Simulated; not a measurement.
The cell is AlInAs₂ as one 4-atom ordering (P-4m2) on the zincblende lattice; cell and atoms were relaxed with r2SCAN. It is tetragonal, P-4m2 (No. 115); a = 4.161 Å, c = 5.889 Å in the conventional setting, 25.49 Å³ an atom. Al has 4 As at 2.48 Å; As has 2 Al at 2.48 Å and 2 In at 2.62 Å; In has 4 As at 2.62 Å.

The questions ask for values computed with an electronic-structure code on this geometry. Note: simulated data, non-magnetic, for a generated structure that need not be the stable one.

Given (6×6×4 mesh): With PBE the gap is 0.68 eV and direct, at Γ.

Task: How does the gap change from PBE to PBE+SOC (6×6×4)?

Result: With PBE+SOC the gap is 0.58 eV and direct, at Γ. The gap differs by -0.10 eV from PBE's.

Task: Estimate the gap with r2SCAN on 6×6×4.

Result: r2SCAN gives a direct gap of 1.20 eV at Γ. The gap differs by +0.52 eV from PBE's.

Task: How does the gap change from PBE to HSE06 (4×4×4)?

Result: The HSE06 gap is direct at Γ: 1.49 eV. The gap differs by +0.81 eV from PBE's.

Task: How does the gap change from PBE to PBE0 (4×4×4)?

Result: The PBE0 gap is direct at Γ: 2.10 eV. The gap differs by +1.42 eV from PBE's.

Only the levels marked +SOC include spin-orbit coupling.

The meshes of the hybrids are coarse, so their gaps aren't converged to the digits shown.

Time and hardware: 7 timed runs behind this (inputs of 4 atoms) took 10 s to 2 min of wall time each (median 41 s), on 2 threads of Arm Neoverse V1. Among them: PBE band structure, 10 s; PBE relaxation, 22 s; r2SCAN relaxation, 43 s; HSE06 single point, 2 min. This isn't a like-for-like benchmark. The hosts were shared, so the times are rough. The program was a development build.
